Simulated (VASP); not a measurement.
## AlAs in VASP 6.6.1, single-point calculation

INCAR

```
LASPH = .TRUE.
NELM = 93
ENCUT = 520
LCHARG = .FALSE.
EDIFF = 1E-7
ISMEAR = -1
LREAL = .FALSE.
PREC = Accurate
SIGMA = 0.02
ISIF = 2
GGA = PE
IBRION = -1
NSW = 0
LWAVE = .FALSE.
NBANDS = 11
```

KPOINTS

```
KPOINTS created by Atomic Simulation Environment
0
Gamma
1 1 1
0 0 0
```

POSCAR

```
Al As
 1.0000000000000000
    -0.1357261210000000    2.8451447486000001    2.8451447486000001
     2.8451447486000001   -0.1357261210000000    2.8451447486000001
     2.8451447486000001    2.8451447486000001   -0.1357261210000000
 Al  As
   1   1
Cartesian
 -0.0165254782028965 -0.0165254782028965 -0.0165254782028965
  1.4051663222528972  1.4051663222528972  1.4051663222528969
```

The recommended PBE PAW datasets give the neutral cell 8 valence electrons.

Command

```
mpirun -np 1 vasp_std
```

OSZICAR

```
N       E                     dE             d eps       ncg     rms          rms(c)
DAV:   1     0.339800004782E+02    0.33980E+02   -0.28441E+03    22   0.515E+02
DAV:   2     0.406199286686E+01   -0.29918E+02   -0.27774E+02    25   0.895E+01
DAV:   3     0.246220986007E+01   -0.15998E+01   -0.15950E+01    28   0.215E+01
DAV:   4     0.245059917880E+01   -0.11611E-01   -0.11610E-01    22   0.234E+00
DAV:   5     0.245042169311E+01   -0.17749E-03   -0.17749E-03    25   0.287E-01    0.683E+00
DAV:   6     0.425658249953E+01    0.18062E+01   -0.47916E+00    22   0.697E+00    0.391E+00
DAV:   7     0.436215863241E+01    0.10558E+00   -0.12053E+00    22   0.397E+00    0.241E+00
DAV:   8     0.429613364815E+01   -0.66025E-01   -0.25412E-01    22   0.205E+00    0.590E-01
DAV:   9     0.429993472770E+01    0.38011E-02   -0.43170E-02    28   0.647E-01    0.226E-01
DAV:  10     0.429817786932E+01   -0.17569E-02   -0.24758E-03    22   0.247E-01    0.145E-01
DAV:  11     0.429683818800E+01   -0.13397E-02   -0.10317E-03    22   0.226E-01    0.223E-02
DAV:  12     0.429681704985E+01   -0.21138E-04   -0.63138E-05    22   0.380E-02    0.825E-03
DAV:  13     0.429681012494E+01   -0.69249E-05   -0.95978E-06    22   0.156E-02    0.464E-03
DAV:  14     0.429680979400E+01   -0.33094E-06   -0.27911E-06    22   0.703E-03    0.148E-03
DAV:  15     0.429680965867E+01   -0.13534E-06   -0.17353E-07    22   0.241E-03    0.113E-03
DAV:  16     0.429680964154E+01   -0.17131E-07   -0.13729E-08    14   0.549E-04
   1 F= 0.42968096E+01 E0= 0.42968097E+01  d E =-.411575E-07
```

It converged. Results: gap between bands v and c on the k mesh 0.70 eV; least direct gap on the k mesh 0.70 eV; pressure 20.7 GPa; largest force 0.06 eV/Å. Band v is the last that the valence electrons fill when counted band by band, and c is the next.

Question: Find the fault in these files.

Answer: One k point for a small cell. On sound settings PBE gives a gap of 1.02 eV on its mesh and a pressure of -2.8 GPa for the intended cell. This run's energy (σ→0) differs from it by 6808 meV an atom.

Time and hardware: the VASP run behind this (2 atoms in its input) needed 4.2 s (wall time) on one MPI rank of Intel Xeon Platinum 8488C. The host was shared with other jobs.
